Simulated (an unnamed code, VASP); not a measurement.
# One calculation of C, two programs

INCAR

```
SYSTEM = C
  PREC = Accurate
  ENCUT = 600
  EDIFF = 1E-6
  ISMEAR = 0
  SIGMA = 0.1
  LREAL = .FALSE.
  LASPH = .TRUE.
  NELM = 80
  ALGO = Normal
  ISIF = 3
  LWAVE = .FALSE.
  LCHARG = .FALSE.
  GGA = PE
  IBRION = 2
  NSW = 90
  EDIFFG = -0.04
```

File KPOINTS:

```
Automatic mesh
0
G
  12 12 12
  0 0 0
```

POSCAR

```
C
1.0
   -1.0126940500      1.0211253100      1.2929067000
    1.0126940500     -1.0211253100      1.2929067000
    1.0126940500      1.0211253100     -1.2929067000
C
1
Direct
    0.0000000000      0.5000000000      0.5000000000
```

Input for the unnamed code:

```yaml
crystal:
  lattice:
    - [-1.01269405, 1.02112531, 1.2929067]
    - [1.01269405, -1.02112531, 1.2929067]
    - [1.01269405, 1.02112531, -1.2929067]
  atoms:
    - { symbol: C, position: [0.0, 0.5, 0.5] }
basis:
  ecutwfc: 420
kpoints:
  mp_grid: { grid: [12, 12, 12] }
hamiltonian:
  xc: pbe
scf:
  occupations: { method: gaussian, width: 0.1 }
  lower_state_search: "off"
output:
  forces: true
  stress: true
  eigenvalues: true
relax:
  adjacent_minimum: "off"
  f_tol: 0.04
  max_steps: 70
  cell: { stress_tol: 0.4 }
```

Alike in both runs: task relaxation of cell and atoms; functional PBE; k mesh 12 × 12 × 12; occupations gaussian, width 0.1 eV; no spin polarisation.

|  | VASP | unnamed code |
| --- | --- | --- |
| version | VASP 6.6.1 | unnamed code |
| potentials or method | VASP PAW PBE potentials, release 64 (C) | scalar-relativistic, plane waves, PAW |
| plane-wave cutoff (eV) | 600 | 420 |
| valence electrons in the cell | 4 | 4 |

The unnamed code gave:

```
gap on the k mesh at the Fermi level, each at its own relaxed structure (eV) : none
relaxed volume (Å³/atom)                                                     : 6.73
relaxed cell length with the largest relative difference (Å)                 : 2.060
energy change over the relaxation (meV/atom)                                 : -517
```

What did VASP give for the same quantities?

gap on the k mesh at the Fermi level, each at its own relaxed structure (eV): none; relaxed volume (Å³/atom): 6.74; relaxed cell length with the largest relative difference (Å): 2.061; energy change over the relaxation (meV/atom): -517.

A gap of «none» marks a metal or a gap that the smearing closes.

Caveats: the k mesh is coarse (spacing up to 0.36 Å⁻¹), so the values aren't converged; the volume moved by over 15 % (VASP).

How long it took:

- unnamed code: 36 s of wall time on 1 thread of an Intel Xeon at 2.5 GHz (Skylake/Cascade Lake), started by `dft run input.yaml --threads 1 --pin off --max-ram 2560MiB --backend cpu --events-out ev --progress --plain --runs-dir out`.

Each run was timed once on a host shared with other jobs, which can slow it. The unnamed code's time covers its whole relaxation, of 13 steps. The unnamed code was a development build.
